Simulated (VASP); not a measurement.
# InGaP2 (P-4m2) in VASP: a series of runs

The runs below take InGaP2 through phonons, dielectric tensor, with PBEsol.

Everything below comes from runs of VASP 6.6.1. Logs are shortened: lines on timing, memory, paths and dates and some standing lists are left out, and cuts for length are marked.

**1. The structure**

The structure is tetragonal, space group P-4m2 (No. 115). The conventional cell has a = 3.989 Å, b = 3.989 Å, c = 5.693 Å, α = 90.00°, β = 90.00°, γ = 90.00°. In (site symmetry -4m2) is surrounded by 4 P at 2.52 Å. Ga (site symmetry -4m2) is surrounded by 4 P at 2.38 Å. Around P (site symmetry 2mm) lie 2 Ga at 2.38 Å and 2 In at 2.52 Å.

The cell was built by a generator and needn't be a form met in nature.

**2. Phonons, PBEsol**

POSCAR

```
InGaP2
1.0
    5.6410244768      0.0000000000      0.0000000000
    0.0000000000     -5.6410244768      0.0000000000
    0.0000000000      0.0000000000     -5.6925417302
  In              Ga              P
     2     2     4
Direct
     0.0000000000000000    0.5000000000000000    0.5000000000000000
     0.5000000000000000    0.0000000000000000    0.5000000000000000
     0.5000000000000000    0.5000000000000000    0.0000000000000000
     0.0000000000000000    0.0000000000000000    0.0000000000000000
     0.2500000000000000    0.2500000000000000    0.2288828190225232
     0.7500000000000000    0.7500000000000000    0.2288828190225232
     0.7500000000000000    0.2500000000000000    0.7711171809774768
     0.2500000000000000    0.7500000000000000    0.7711171809774768
```

INCAR.step1

```
PREC     = Accurate       # precision mode
ENCUT    = 600            # plane-wave cutoff, eV
EDIFF    = 1E-8           # SCF threshold, eV
ISMEAR   = 0              # smearing method
SIGMA    = 0.03           # smearing width, eV
LREAL    = F              # projectors in reciprocal space
LASPH    = T              # aspherical terms in the spheres
NELM     = 80             # most SCF steps
ALGO     = Normal         # electronic algorithm
ISIF     = 3              # what is computed and relaxed
LWAVE    = F              # write WAVECAR
LCHARG   = F              # write CHGCAR
GGA      = PS             # functional
KPAR     = 4            
IBRION   = 2              # ionic algorithm
NSW      = 40             # ionic steps
EDIFFG   = -0.002         # ionic threshold
```

INCAR.step2

```
PREC     = Accurate       # precision mode
ENCUT    = 600            # plane-wave cutoff, eV
EDIFF    = 1E-8           # SCF threshold, eV
ISMEAR   = 0              # smearing method
SIGMA    = 0.03           # smearing width, eV
LREAL    = F              # projectors in reciprocal space
LASPH    = T              # aspherical terms in the spheres
NELM     = 80             # most SCF steps
ALGO     = Normal         # electronic algorithm
ISIF     = 2              # what is computed and relaxed
LWAVE    = F              # write WAVECAR
LCHARG   = F              # write CHGCAR
GGA      = PS             # functional
KPAR     = 4            
IBRION   = 6              # ionic algorithm
NFREE    = 2            
POTIM    = 0.015          # step
NSW      = 1              # ionic steps
```

KPOINTS

```
Automatic mesh
0
Gamma
  4 4 4
```

Potentials or basis: VASP PAW PBE potentials, release 64 (In_d, Ga_d, P).

On the command line:

```
$ cat potpaw_PBE.64/In_d/POTCAR potpaw_PBE.64/Ga_d/POTCAR potpaw_PBE.64/P/POTCAR > POTCAR
$ cp INCAR.step1 INCAR
$ mpirun -np 4 vasp_std > vasp.out
$ cp CONTCAR POSCAR
$ cp INCAR.step2 INCAR
$ mpirun -np 4 vasp_std > vasp.out
```

OUTCAR:

```text
PREC = Accurate
   ENCUT = 600
   EDIFF = 1E-8
   ISMEAR = 0
   LREAL = F
   LASPH = T
   NELM = 80
   ISIF = 2
   GGA = PS
   IBRION = 6
   NFREE = 2
   POTIM = 0.015
   NSW = 1

 ion  position               nearest neighbor table
   1  0.000  0.500  0.500-   5 2.52   6 2.52   7 2.52   8 2.52   2 3.99   2 3.99   2 3.99   2 3.99

   2  0.500  0.000  0.500-   5 2.52   6 2.52   7 2.52   8 2.52   1 3.99   1 3.99   1 3.99   1 3.99

   3  0.500  0.500  0.000-   5 2.38   6 2.38   7 2.38   8 2.38
   4  0.000  0.000  0.000-   5 2.38   6 2.38   7 2.38   8 2.38
   5  0.250  0.250  0.229-   3 2.38   4 2.38   1 2.52   2 2.52
   6  0.750  0.750  0.229-   3 2.38   4 2.38   1 2.52   2 2.52
   7  0.750  0.250  0.771-   3 2.38   4 2.38   1 2.52   2 2.52
   8  0.250  0.750  0.771-   3 2.38   4 2.38   1 2.52   2 2.52
[... 7 lines left out ...]
 A1 = (   5.6401241382,   0.0000000000,   0.0000000000)
 A2 = (   0.0000000000,  -5.6401241382,   0.0000000000)
 A3 = (   0.0000000000,   0.0000000000,  -5.6919583811)

Analysis of symmetry for initial positions (statically):
=====================================================================
 Subroutine PRICEL returns following result:

  LATTYP: Found a simple tetragonal cell.
 ALAT       =     3.9881700249
 C/A-ratio  =     1.4272105617

  Lattice vectors:

 A1 = (   2.8200620691,   2.8200620691,   0.0000000000)
 A2 = (   2.8200620691,  -2.8200620691,   0.0000000000)
 A3 = (   0.0000000000,   0.0000000000,  -5.6919583811)

   2 primitive cells build up your supercell.

 Routine SETGRP: Setting up the symmetry group for a
 simple tetragonal supercell.

 Subroutine GETGRP returns: Found  8 space group operations
 (whereof  8 operations were pure point group operations)
 out of a pool of 16 trial point group operations.

The static configuration has the point symmetry D_2d.

Analysis of symmetry for dynamics (positions and initial velocities):
=====================================================================
 Subroutine PRICEL returns following result:

  LATTYP: Found a simple tetragonal cell.
 ALAT       =     3.9881700249
 C/A-ratio  =     1.4272105617

  Lattice vectors:

 A1 = (   2.8200620691,   2.8200620691,   0.0000000000)
 A2 = (   2.8200620691,  -2.8200620691,   0.0000000000)
 A3 = (   0.0000000000,   0.0000000000,  -5.6919583811)

   2 primitive cells build up your supercell.

 Routine SETGRP: Setting up the symmetry group for a
 simple tetragonal supercell.

 Subroutine GETGRP returns: Found  8 space group operations
 (whereof  8 operations were pure point group operations)
 out of a pool of 16 trial point group operations.

The dynamic configuration has the point symmetry D_2d.

 Subroutine INISYM returns: Found  8 space group operations
 (whereof  8 operations are pure point group operations),
 and found     2 'primitive' translations

----------------------------------------------------------------------------------------

                                     Primitive cell

  volume of cell :      90.5334

  direct lattice vectors                    reciprocal lattice vectors
     2.820062069  2.820062069  0.000000000     0.177301062  0.177301062  0.000000000
     2.820062069 -2.820062069  0.000000000     0.177301062 -0.177301062  0.000000000
     0.000000000  0.000000000 -5.691958381     0.000000000  0.000000000 -0.175686457

  length of vectors
     3.988170025  3.988170025  5.691958381     0.250741567  0.250741567  0.175686457

  position of ions in fractional coordinates (direct lattice)
     0.500000000  0.500000000  0.500000000
[... 82 lines left out ...]
   ISYM   =      2    0-nonsym 1-usesym 2-fastsym
   POTIM  = 0.0150    time-step for ionic-motion
   TEBEG  =    0.0;   TEEND  =   0.0 temperature during run
   PSTRESS=    0.0 pullay stress
   NELECT =      72.0000    total number of electrons
   NUPDOWN=      -1.0000    fix difference up-down
   EMIN   =  10.00;   EMAX   =-10.00  energy-range for DOS
   EFERMI =   0.00;   METHOD = LEGACY
   ISMEAR =     0;   SIGMA  =   0.03  broadening in eV -4-tet -1-fermi 0-gaus
   EFERMI_NEDOS =   21; number of points for ismear=-14 and -15
   IALGO  =     38    algorithm
   IMIX   =      4    mixing-type and parameters
     AMIX     =   0.40;   BMIX     =  1.00
     AMIX_MAG =   1.60;   BMIX_MAG =  1.00
  volume/ion in A,a.u.               =      22.63       152.74
  Fermi-wavevector in a.u.,A,eV,Ry     =   1.203851  2.274948 19.718334  1.449257
  Thomas-Fermi vector in A             =   2.339592
   LORBIT       =      0    0 simple, 1 ext, 2 COOP (PROOUT), +10 PAW based schemes
   GGA     = PS    functional components
   LHFCALC =     F    Hartree Fock is set to
   AEXX    =    0.0000 exact exchange contribution
   IVDW    =     0    specifies the selected vdW correction
   LEPSILON=     F    determine dielectric tensor
   LRPA    =     F    only Hartree local field effects (RPA)
 finite differences with symmetry
 non-spin polarized calculation
 Gauss-broadening in eV      SIGMA  =   0.03
  energy-cutoff  :      600.00
  volume of cell :      181.07
 maximum number of plane-waves:      6064
 NGX is ok and might be reduce to    48
   NGX = 23   NGY = 23   NGZ = 23

--------------------------------------- Ionic step        1  -------------------------------------------

 number of electron      71.9999998 magnetization

 Free energy of the ion-electron system (eV)
  ---------------------------------------------------
  ext. energy  EPLUGINS =         0.00000000
  ---------------------------------------------------
  free energy    TOTEN  =       -37.95466586 eV

  energy without entropy =      -37.95466586  energy(sigma->0) =      -37.95466586

------------------------ aborting loop because EDIFF is reached ----------------------------------------

  FORCE on cell =-STRESS in cart. coord.  units (eV):
  Direction    XX          YY          ZZ          XY          YZ          ZX
  --------------------------------------------------------------------------------------
  -------------------------------------------------------------------------------------
  Total        0.0007078      0.0007078      0.0033247      0.0000000      0.0000000      0.0000000
  in kB        0.0062631      0.0062631      0.0294185      0.0000000      0.0000000      0.0000000
  external PRESSURE =       0.0139816 kB  Pullay stress =       0.0000000 kB
[... 107 lines left out ...]
  FREE ENERGIE OF THE ION-ELECTRON SYSTEM (eV)
  ---------------------------------------------------
  free  energy   TOTEN  =       -37.9536205298 eV

  energy  without entropy=      -37.9536205298  energy(sigma->0) =      -37.95362053

[... ionic steps 4 to 10 ...]

--------------------------------------- Ionic step       11  -------------------------------------------

 number of electron      71.9999999 magnetization

------------------------ aborting loop because EDIFF is reached ----------------------------------------
[... 79 lines left out ...]
--------------------------------------- Ionic step       13  -------------------------------------------

 number of electron      71.9999999 magnetization

 Free energy of the ion-electron system (eV)
  ---------------------------------------------------
  ext. energy  EPLUGINS =         0.00000000
  ---------------------------------------------------
  free energy    TOTEN  =       -37.95344333 eV

  energy without entropy =      -37.95344333  energy(sigma->0) =      -37.95344333

 E-fermi :   5.1229     XC(G=0):  -9.7455

 val. band max:        4.9621889459   @ k =   0.0000   0.0000   0.0000
 cond. band min:       5.8609535663   @ k =   0.0000   0.0000   0.0000
 fundamental gap:      0.8987646204
 Fermi energy:         5.1228780637

 k-point     1 :       0.0000    0.0000    0.0000
  band No.  band energies     occupation
      1      -9.7509      2.00000
      2      -9.7398      2.00000
      3      -9.7387      2.00000
      4      -9.6683      2.00000
      5      -9.6676      2.00000
      6      -9.6340      2.00000
[... 990 lines left out ...]
  FREE ENERGIE OF THE ION-ELECTRON SYSTEM (eV)
  ---------------------------------------------------
  free  energy   TOTEN  =       -37.9534433339 eV

  energy  without entropy=      -37.9534433339  energy(sigma->0) =      -37.95344333

 INTERNAL STRAIN TENSORS FROM DISPLACED ATOMS
 ============================================

 INTERNAL STRAIN TENSOR FOR ION    1 for displacements in x,y,z  (eV/Angst):
          X           Y           Z          XY          YZ          ZX
  --------------------------------------------------------------------------------
  x     0.00000     0.00000     0.00000     0.00000     8.71762     0.00000
  y     0.00000     0.00000    -0.00000     0.00000     0.00000     8.71762
  z     0.00000     0.00000     0.00000     9.06284     0.00000     0.00000

 INTERNAL STRAIN TENSOR FOR ION    8 for displacements in x,y,z  (eV/Angst):
          X           Y           Z          XY          YZ          ZX
  --------------------------------------------------------------------------------
  x     0.00000     0.00000     0.00000    -0.00000    -7.55274     0.64110
  y    -0.00000    -0.00000    -0.00000     0.00000     0.64110    -7.55274
  z     0.80213     0.80213     1.45641    -7.73621     0.00000    -0.00000

 Eigenvectors and eigenvalues of the dynamical matrix
 ----------------------------------------------------

   1 f  =   10.207401 THz    64.134991 2PiTHz  340.482240 cm-1    42.214399 meV
             X         Y         Z           dx          dy          dz
      0.000000 -2.820062 -2.845979     0.000000   -0.000000   -0.000000
      2.820062  0.000000 -2.845979     0.000000   -0.000000    0.000000
      2.820062 -2.820062  0.000000    -0.000000    0.000000    0.000000
      0.000000  0.000000  0.000000    -0.000000    0.000000   -0.000000
      1.410031 -1.410031 -1.302539     0.353553    0.353553   -0.000000
      4.230093 -4.230093 -1.302539    -0.353553   -0.353553    0.000000
      4.230093 -1.410031 -4.389419    -0.353553    0.353553   -0.000000
      1.410031 -4.230093 -4.389419     0.353553   -0.353553   -0.000000
[... 243 lines left out ...]
  24 f/i=    0.008042 THz     0.050530 2PiTHz    0.268254 cm-1     0.033259 meV
             X         Y         Z           dx          dy          dz
      0.000000 -2.820062 -2.845979     0.439838   -0.194984   -0.000000
      2.820062  0.000000 -2.845979     0.439838   -0.194984   -0.000000
      2.820062 -2.820062  0.000000     0.345300   -0.153075   -0.000000
      0.000000  0.000000  0.000000     0.345300   -0.153075   -0.000000
      1.410031 -1.410031 -1.302539     0.229591   -0.102246   -0.000000
      4.230093 -4.230093 -1.302539     0.229591   -0.102246   -0.000000
      4.230093 -1.410031 -4.389419     0.229076   -0.101086   -0.000000
      1.410031 -4.230093 -4.389419     0.229076   -0.101086   -0.000000

 ELASTIC MODULI CONTR FROM IONIC RELAXATION (kBar)
 Direction    XX          YY          ZZ          XY          YZ          ZX
 --------------------------------------------------------------------------------
 XX          -1.7591     -1.7591     -3.1939      0.0000      0.0000      0.0000
 YY          -1.7591     -1.7591     -3.1939      0.0000      0.0000      0.0000
 ZZ          -3.1939     -3.1939     -5.7990      0.0000      0.0000      0.0000
 XY           0.0000      0.0000      0.0000   -240.5725      0.0000     -0.0000
 YZ           0.0000      0.0000      0.0000      0.0000   -249.4531     -0.0000
 ZX           0.0000      0.0000      0.0000     -0.0000     -0.0000   -249.4530
 --------------------------------------------------------------------------------
```

Wall time 15 min (4 MPI ranks of Intel Xeon Platinum 8488C (Sapphire Rapids), shared host); peak memory 0.69 GiB.

Results:

* Highest phonon frequency at Γ, LO-TO splitting left out: 340 cm⁻¹

Phonon frequencies in cm⁻¹ (negative: imaginary):
| q point | frequencies |
| --- | --- |
| (0.000, 0.000, 0.000) | 0 0 0 66 77 77 78 78 97 210 212 212 316 316 320 327 328 330 330 331 331 334 337 340 |

Caveat: the PAW data sets were made with another functional, which shifts forces and pressure a little.

[end of part 1 of 2]
